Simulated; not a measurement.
# NbSnTe4: competing structures

The calculation used DFT PBE, scalar-relativistic, plane waves, PAW. All cells share a 420 eV cutoff and Γ-centred k meshes spaced at most about 0.3 Å⁻¹ (about 0.25 or finer for metals, 2π included). Spin is collinear in cells that carry moments; the others ran without spin or lost their moments.

Formation energies are uncorrected and refer to the elements' standard structures at the same level. The references include grey tin.

These are static total energies at zero pressure. The comparison covers the computed candidates alone. For metals, differences of a few meV/atom aren't resolved. Weakly bound directions are ill-defined at this level, which has no dispersion term (P4/mmm at 29.7 Å³/atom, P4/mmm at 31.5 Å³/atom), and this can change margins and order among such cells. These runs have no spin–orbit coupling, which can matter for Te. The reference form of Te is held partly by dispersion forces, which this level lacks. Another magnetic order may lie lower.

Invented guesses were relaxed alike, and ends that match in structure, energy and magnetic state were merged. ΔE counts from the first row. Coordination counts Te atoms around Nb and Sn (those within 1.25 times the shortest such distance or 1.15 times the sum of covalent radii, 1.27 where that leaves under three; a plus sign parts nearer from farther groups; the shortest distance is added where it exceeds 1.18 times the sum of covalent radii). The ends were matched against large subsets of the Crystallography Open Database and the Materials Project, so a missing match doesn't prove that a structure is unreported.

```csv
#,reached from,type and space group,atoms,Å³/atom,coordination,ΔE (meV/atom),gap on mesh (eV),moments,in databases
1,Ti4CuAg type (P4/mmm),P4/mmm (No. 123),6,29.7,"Nb 8, Sn 8 from 3.4 Å",0,0.00,none,no match
2,MnFeSi4 type (P4/mmm),P4/mmm (No. 123),6,31.5,"Nb 8, Sn 8 from 3.4 Å",4,0.00,none,no match
3,RbAlF4 type (P4/mmm),P4/mmm (No. 123),6,40.5,"Nb 4+2, Sn 8 from 4.0 Å",411,0.00,none,no match
4,TiB4Mo type (P6/mmm),P6/mmm (No. 191),6,26.9,"Nb 12, Sn 12 from 3.6 Å",553,0.00,none,no match
5,TbAlNi4 type (P-6m2),P-6m2 (No. 187),6,28.6,"Nb 6+3, Sn 3+12 from 3.6 Å",587,0.00,none,no match
6,random cell,P4/mmm (No. 123),6,35.5,"Nb 2, Sn 6",759,0.00,"parallel, 2.2 μB, with smaller opposite ones on Te",no match
7,YScFe4 type (F-43m),F-43m (No. 216),6,29.1,"Nb 12 from 3.7 Å, Sn 12 from 3.7 Å",972,0.00,"parallel, 2.5 μB",no match
```

The first two are tied within the noise. The first: Space group P4/mmm (No. 123), tetragonal, a = 3.373 Å, c = 15.679 Å. Around Nb lie 8 Te at 2.94 Å and 4 Nb at 3.37 Å; Sn is surrounded by 4 Sn at 3.37 Å and 8 Te at 3.38 Å; Te on its first site is surrounded by 4 Te at 3.37 Å and 4 Sn at 3.38 Å; Te on its second site has 4 Nb at 2.94 Å and 5 Te at 3.37–3.45 Å. Its energy over the elements is −0.09 eV/atom. Whether it is stable depends on the other phases of the system, which aren't compared here. An observed structure of this formula, if there is one, may be missing.

```cif
data_structure
_symmetry_space_group_name_H-M 'P4/mmm'
_symmetry_Int_Tables_number 123
_cell_length_a 3.3726
_cell_length_b 3.3726
_cell_length_c 15.6789
_cell_angle_alpha 90.000
_cell_angle_beta 90.000
_cell_angle_gamma 90.000
_cell_volume 178.34
loop_
_atom_site_label
_atom_site_type_symbol
_atom_site_symmetry_multiplicity
_atom_site_Wyckoff_symbol
_atom_site_fract_x
_atom_site_fract_y
_atom_site_fract_z
_atom_site_occupancy
Nb1 Nb 1 d 0.50000 0.50000 0.50000 1
Sn1 Sn 1 a 0.00000 0.00000 0.00000 1
Te1 Te 2 h 0.50000 0.50000 0.15305 1
Te2 Te 2 g 0.00000 0.00000 0.61012 1
```

The second: Space group P4/mmm (No. 123), tetragonal, a = 3.368 Å, c = 16.642 Å. Nb is surrounded by 8 Te at 2.94 Å and 4 Nb at 3.37 Å; Sn has 4 Sn at 3.37 Å and 8 Te at 3.40 Å; around Te on its first site lie 4 Te at 3.37 Å and 4 Sn at 3.40 Å; around Te on its second site lie 4 Nb at 2.94 Å and 5 Te at 3.37–3.45 Å. Counting Te atoms around Nb and Sn, the first and the second both have Nb 8, Sn 8 from 3.4 Å. Cells relaxed within their symmetry can be saddle points.

```
CELL_PARAMETERS angstrom
3.36769 0.00000 0.00000
0.00000 3.36769 0.00000
0.00000 0.00000 16.64153
ATOMIC_POSITIONS crystal
Nb 0.00000 0.00000 0.00000
Sn 0.00000 0.00000 0.50000
Te 0.50000 0.50000 0.35423
Te 0.50000 0.50000 0.89630
Te 0.50000 0.50000 0.10370
Te 0.50000 0.50000 0.64577
```
